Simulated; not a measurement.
# Two states of LiCuO2

```yaml
crystal:
  lattice:
    - [1.42811, 2.47355, 0.00000]
    - [-1.42811, 0.82452, 4.77325]
    - [2.85621, -1.64903, 4.77325]
  atoms:
    - { symbol: Li, position: [0.00000, 0.00000, 0.00000] }
    - { symbol: Li, position: [0.50000, 0.50000, 0.50000] }
    - { symbol: O, position: [0.00000, 0.46800, 0.23400] }
    - { symbol: O, position: [0.50000, 0.96800, 0.73400] }
    - { symbol: O, position: [0.00000, 0.53200, 0.76600] }
    - { symbol: O, position: [0.50000, 0.03200, 0.26600] }
    - { symbol: Cu, position: [0.00000, 0.00000, 0.50000] }
    - { symbol: Cu, position: [0.50000, 0.50000, 0.00000] }
```

The numbers come from plane-wave PAW DFT: r2SCAN, 500 eV, 6×5×4 (shifted by 0.5, 0, 0.5 steps) k points, fermi-dirac occupations (width 0.1 eV). Nothing was relaxed.

State A: Cu7 up, Cu8 down (collinear spin). State B: O3 up, O4 up, O5 up, O6 up, Cu7 up, Cu8 up (collinear spin).

Problem. Which state is lower, and how do they differ?

Solution. State B is lower by 20.2 meV an atom at zero smearing.

```tsv
state	free energy (meV/atom)	largest moment in a small sphere (μB)	net moment (μB/cell)	gap on mesh (eV)	pressure (GPa)	largest force (eV/Å)
A	20.0	1.04	0.00	0.80	15.6	2.44
B	0.0	1.06	3.99	0.83	15.7	2.58
```

Origin: a known structure type with other elements, at an estimated volume, so it need not be a known compound. Caveats: an odd or shifted mesh can miss the band edges, so this level's true gap may be smaller; atoms or cell far from equilibrium.

Cost: of two timed runs behind this (inputs of 8 atoms), the shorter needed 75 s of wall time and the longer 80 s, on one thread (processor not recorded). The program was a development build.
